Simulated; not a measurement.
# Re (beta tin type): a single-point run

Wanted: a converged single-point run for Re (beta tin type), and a check of what comes out. The structure is shown as the input types it.

Computed with an electronic-structure code (DFT, PBE, PAW with the program's default frozen-core files, scalar-relativistic, unless a step's input says otherwise).

7 further runs of the same task are left out: 7 that didn't finish.

## 1. Starting point

It takes space group I4_1/amd (No. 141, tetragonal). Conventional cell: a = 4.947 Å, b = 4.947 Å, c = 2.564 Å, α = 90.00°, β = 90.00°, γ = 90.00°. Re (site symmetry -4m2) has 6 Re at 2.56 Å as nearest neighbours.

Coordinates:

```
Re
1.0
    -2.47368    2.47368    1.28214
     2.47368   -2.47368    1.28214
     2.47368    2.47368   -1.28214
Re
2
Direct
  0.62500 0.87500 0.75000
  0.37500 0.12500 0.25000
```

## 2. The calculation

The input, input.yaml:

```yaml
crystal:
  lattice:
    - [-2.4736808385, 2.4736808385, 1.282137424]
    - [2.4736808385, -2.4736808385, 1.282137424]
    - [2.4736808385, 2.4736808385, -1.282137424]
  atoms:
    - { symbol: Re, position: [-0.375, -0.125, -0.25] }
    - { symbol: Re, position: [0.375, 0.125, 0.25] }
kpoints:
  mp_grid: { grid: [18, 18, 18] }
scf:
  occupations: { method: fixed }
  max_iter: 50
hamiltonian:
  xc: pbe
  pseudopotentials: { kind: paw }
output:
  forces: true
  stress: true
  eigenvalues: true
  populations: true
```

On the command line:

```
dft run input.yaml --threads 1 --pin off --max-ram 2048MiB --backend cpu --events-out ev --progress --plain --runs-dir out
```

What happens when this is run?

This run ends as converged, with warnings (band overlap at count, metallic iterate, unresolved pair at count). It gives a pressure of 18 GPa, which is large; a structure far from rest gives such values too, whatever the setting.

In the input, scf.occupations.method is fixed; scf.occupations.width is missing. The risk: fixed occupations where they can't hold. It still converged here, which does not make the setting sound.

Run again and compare: set scf.occupations.method to fermi_dirac and scf.occupations.width to 0.1.

Timing: two timed runs behind this (inputs of 2 atoms) needed 16 s of wall time each, on one thread of Arm Neoverse V1. The hosts were shared, so the times are rough. The program was a development build.
